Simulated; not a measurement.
All numbers below come from DFT PBE, scalar-relativistic, plane waves, PAW. Each cell gets a short relaxation within its symmetry: 420 eV, a coarse mesh through Γ, smearing of 0.2 eV, at most 16 steps to 0.08 eV/Å and 0.8 GPa. No spin polarisation. Energies are free energies per atom, good to about 0.1 eV/atom between metallic cells, end volumes are rough, and groups of ends are read at 0.1 Å.

Two trial cells of Lu₃HgH₄, not yet relaxed:

A.

```yaml
crystal:
  lattice:
    - [3.68752, 0.00000, 0.00000]
    - [0.00000, 3.68752, 0.00000]
    - [0.00000, 0.00000, 9.48848]
  atoms:
    - { symbol: Lu, position: [0.50000, 0.50000, 0.72670] }
    - { symbol: Lu, position: [0.50000, 0.50000, 0.27330] }
    - { symbol: Lu, position: [0.00000, 0.00000, 0.00000] }
    - { symbol: Hg, position: [0.00000, 0.00000, 0.50000] }
    - { symbol: H, position: [0.50000, 0.00000, 0.84844] }
    - { symbol: H, position: [0.00000, 0.50000, 0.84844] }
    - { symbol: H, position: [0.50000, 0.00000, 0.15156] }
    - { symbol: H, position: [0.00000, 0.50000, 0.15156] }
```

B.

```yaml
crystal:
  lattice:
    - [3.92494, 0.00000, 0.00000]
    - [0.00000, 3.92494, 0.00000]
    - [0.00000, 0.00000, 9.58726]
  atoms:
    - { symbol: Lu, position: [0.50000, 0.50000, 0.89854] }
    - { symbol: Lu, position: [0.00000, 0.50000, 0.08370] }
    - { symbol: Lu, position: [0.50000, 0.00000, 0.08370] }
    - { symbol: Hg, position: [0.50000, 0.50000, 0.23460] }
    - { symbol: H, position: [0.00000, 0.50000, 0.49055] }
    - { symbol: H, position: [0.50000, 0.00000, 0.49055] }
    - { symbol: H, position: [0.00000, 0.50000, 0.61311] }
    - { symbol: H, position: [0.50000, 0.00000, 0.61311] }
```

Question: Which is lower as given, and which after relaxing?

Answer: As given, A is lower by 2.18 eV/atom. Relaxed, A is lower by 0.96 eV/atom, so the order holds. A goes from P4/mmm at 16.1 Å³/atom to P4/mmm at 13.9 Å³/atom and gains 0.08 eV/atom. B goes from P4mm at 18.5 Å³/atom to P4mm at 25.6 Å³/atom and gains 1.30 eV/atom. The closest pair in A goes from Lu–H at 2.18 Å to Lu–H at 2.14 Å. The closest pair in B goes from H–H at 1.18 Å to H–H at 0.76 Å. At the end: counting H atoms around Hg and Lu (those within 1.25 times the shortest such distance or 1.15 times the sum of covalent radii; a plus sign parts nearer from farther groups; the shortest distance is added where it is long for a bond; a slash parts the counts of unlike sites), A has Lu 4/8, Hg 8 from 3.7 Å and B has Lu 4+4 from 3.3 Å/2+10 from 4.8 Å, Hg 4+4 from 3.4 Å. B holds H–H pairs as short as in free H₂ molecules (shortest 0.76 Å); in A the shortest H–H distance is 2.49 Å.

Weakly bound directions are ill-defined at this level, which has no dispersion term (P4mm), and this can change margins and order among such cells. These runs have no spin–orbit coupling, which can matter for Hg. With hydrogen, zero-point motion can shift such differences by 10 meV/atom or more.

Of two of the runs behind this (PBE cell relaxation; inputs of 8 atoms), the shorter took 21 s of wall time and the longer 62 s, on one thread of Intel Xeon 6975P-C (Granite Rapids). Launch command: `dft run input.yaml --threads 1 --pin off --max-ram 2560MiB --backend cpu --events-out ev --progress --plain --runs-dir out`. The hosts were shared with other jobs. The program was a development build.
